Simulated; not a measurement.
**Structure search for Be₂Re₂Ge₃P₂**

All numbers below come from DFT PBE, scalar-relativistic, plane waves, PAW. Settings: cutoff 420 eV, Γ-centred meshes spaced at most about 0.3 Å⁻¹, and about 0.25 Å⁻¹ or finer for metals (2π included), Gaussian smearing. No spin polarisation.

Energies over the elements count from the elements' standard structures at the same level, with no fitted energy shifts. The references include black phosphorus.

These are static total energies at zero pressure. Larger cells and other orderings weren't all tried, so the list isn't exhaustive. Spin–orbit coupling, which can matter for Re, is left out. The reference form of P is held partly by dispersion forces, which this level lacks.

Invented guesses were relaxed alike, and ends that match in structure were merged. ΔE counts from the first row. Coordination counts Be, Ge or Re atoms around P (for each partner element, those within 1.25 times its shortest distance or 1.15 times the sum of covalent radii, where it is the nearest in units of that sum or under 1.3; a plus sign parts groups by distance over the sum of covalent radii; a slash parts the counts of unlike sites).

| # | reached from | type and space group | atoms | Å³/atom | coordination | ΔE (meV/atom) | gap on mesh (eV) |
| --- | --- | --- | --- | --- | --- | --- | --- |
| 1 | Bi2Te2Pb2S3 type (P-3m1) | P-3m1 (No. 164) | 9 | 14.2 | P 6 | 0 | 0.00 |
| 2 | Bi2Te2Pb2S3 type (P-3m1) | P-3m1 (No. 164) | 9 | 14.6 | P 3+3 | 45 | 0.00 |
| 3 | random cell | P4mm (No. 99) | 9 | 16.0 | P 4/4+4 | 103 | 0.00 |
| 4 | Bi2Te2Pb2S3 type (P-3m1) | P-3m1 (No. 164) | 9 | 14.0 | P 3 | 148 | 0.00 |

The lowest: Space group P-3m1 (No. 164), trigonal, a = 3.309 Å, c = 13.506 Å. Around Be lie 3 Be at 1.91 Å and 6 Re at 2.42–2.44 Å; Re is surrounded by 6 Be at 2.42–2.44 Å and 3 Ge at 2.63 Å; Ge on a site of symmetry 3m is surrounded by 3 Re at 2.63 Å and 3 P at 2.65 Å; Ge on a site of symmetry -3m is surrounded by 6 P at 2.50 Å; P is surrounded by 6 Ge at 2.50–2.65 Å. Its energy over the elements is +0.21 eV/atom. The separate elements lie lower, so it is unstable against them. An observed structure of this formula, if there is one, may be missing.

```xyz
9
Lattice="3.3094 0.0000 0.0000 -1.6547 2.8661 0.0000 0.0000 0.0000 13.5057" Properties=species:S:1:pos:R:3 pbc="T T T"
Be    0.0000    1.9107   13.4953
Be    1.6547    0.9554    0.0104
Re    0.0000    0.0000    1.5006
Re    0.0000    0.0000   12.0051
Ge    0.0000    1.9107    3.3107
Ge    1.6547    0.9554   10.1951
Ge    0.0000    0.0000    6.7529
P     0.0000    1.9107    8.3632
P     1.6547    0.9554    5.1425
```

The second: Space group P-3m1 (No. 164), trigonal, a = 3.020 Å, c = 16.599 Å. Be has 6 Ge at 2.45–2.47 Å and 6 Be at 3.02 Å; around Re lie 3 P at 2.39 Å, 3 Re at 2.83 Å and 6 Re at 3.02 Å; around Ge on a site of symmetry 3m lie 3 Be at 2.45 Å, 3 P at 2.72 Å and 6 Ge at 3.02 Å; P has 3 Re at 2.39 Å, 3 Ge at 2.72 Å and 6 P at 3.02 Å; 1 more site not described. Counting Be, Ge or Re atoms around P, the first has P 6 and the second has P 3+3. Cells relaxed within their symmetry can be saddle points.

```
CELL_PARAMETERS angstrom
3.01976 0.00000 0.00000
-1.50988 2.61519 0.00000
0.00000 0.00000 16.59940
ATOMIC_POSITIONS crystal
Be 0.33333 0.66667 0.60539
Be 0.66667 0.33333 0.39461
Re 0.33333 0.66667 0.93299
Re 0.66667 0.33333 0.06701
Ge 0.33333 0.66667 0.29104
Ge 0.66667 0.33333 0.70896
Ge 0.00000 0.00000 0.50000
P 0.00000 0.00000 0.16516
P 0.00000 0.00000 0.83484
```

Some candidate types were left out of the draw beforehand, so a known form may be missing.
